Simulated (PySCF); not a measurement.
Molecule: OH2, in a box.

```
O H
1.0
    10.00000    0.00000    0.00000
     0.00000   11.00000    0.00000
     0.00000    0.00000   10.00000
O H
1 2
Direct
  0.46284 0.52921 0.48231
  0.53976 0.56086 0.52790
  0.47673 0.44295 0.47890
```

Base run:

| Quantity | Value |
| --- | --- |
| Program | PySCF 2.14.0 |
| Functional | PBEsol0 |
| Potentials or basis | def2-svp (all-electron) |
| k mesh | 1 × 1 × 1 |
| Occupations | fixed |
| Spin | no spin polarisation |

Its results: gap between the frontier levels 10.17 eV.

Task: The run is repeated on the same cell with these changes: functional from PBEsol0 to BLYP; dispersion from none to D4. What comes out?

Result: Gap between the frontier levels 6.74 eV.

Several settings changed at once, so the effect can't be laid on one alone.

Caveats: this is a molecule in a periodic box at the Γ point, so its band gap is the HOMO-LUMO gap; the basis of atomic orbitals isn't converged, which shifts pressures, moduli and gaps.

Timing: of two timed runs behind this (inputs of 3 atoms), the shorter took 2.5 s of wall time and the longer 2.9 s, on 2 threads of Intel Xeon at 2.7 GHz. The hosts were shared, so the times are rough.
